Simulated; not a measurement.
Method: DFT PBE, scalar-relativistic, plane waves, PAW, and for the lanthanide a 4f-in-core norm-conserving potential. Settings: cutoff 690 eV, Γ-centred meshes spaced at most about 0.3 Å⁻¹, and about 0.25 Å⁻¹ or finer for metals (2π included), Gaussian smearing. No spin polarisation.

Temperature and zero-point effects are left out.

**Question.** Which of these relaxed structures of TbN is the lowest in energy?
A.

Space group F-43m (No. 216). a = 5.294 Å, b = 5.294 Å, c = 5.294 Å, α = 90.00°, β = 90.00°, γ = 90.00°
```csv
atom,site,symmetry,x,y,z
Tb,4a,-43m,0.0000,0.0000,0.0000
N,4c,-43m,0.2500,0.2500,0.2500
```

B.

Space group Pm-3m (No. 221). a = 3.012 Å, b = 3.012 Å, c = 3.012 Å, α = 90.00°, β = 90.00°, γ = 90.00°
| atom | site | symmetry | x | y | z |
| --- | --- | --- | --- | --- | --- |
| Tb | 1a | m-3m | 0.0000 | 0.0000 | 0.0000 |
| N | 1b | m-3m | 0.5000 | 0.5000 | 0.5000 |

**Answer.** A. The other, B, lies 0.71 eV/atom higher. Forms: A zinc blende type, F-43m; B caesium chloride type, Pm-3m. Counting N atoms around Tb (those within 1.25 times the shortest such distance or 1.15 times the sum of covalent radii, 1.27 where that leaves under three): A has Tb 4; B has Tb 8. Both come from invented guesses. Shaken at random and relaxed again, A came back. The lowest form computed isn't among them: it has the rock salt type, space group Fm-3m (No. 225), 15.0 Å³/atom, is reached from a Materials Project cell and lies 207 meV/atom below the best shown.

Cells without such a test can be saddle points. Some types were kept out of the candidates beforehand, so the set may lack a known form.

The lanthanide is trivalent by construction, without f bands, f moments or other valences.
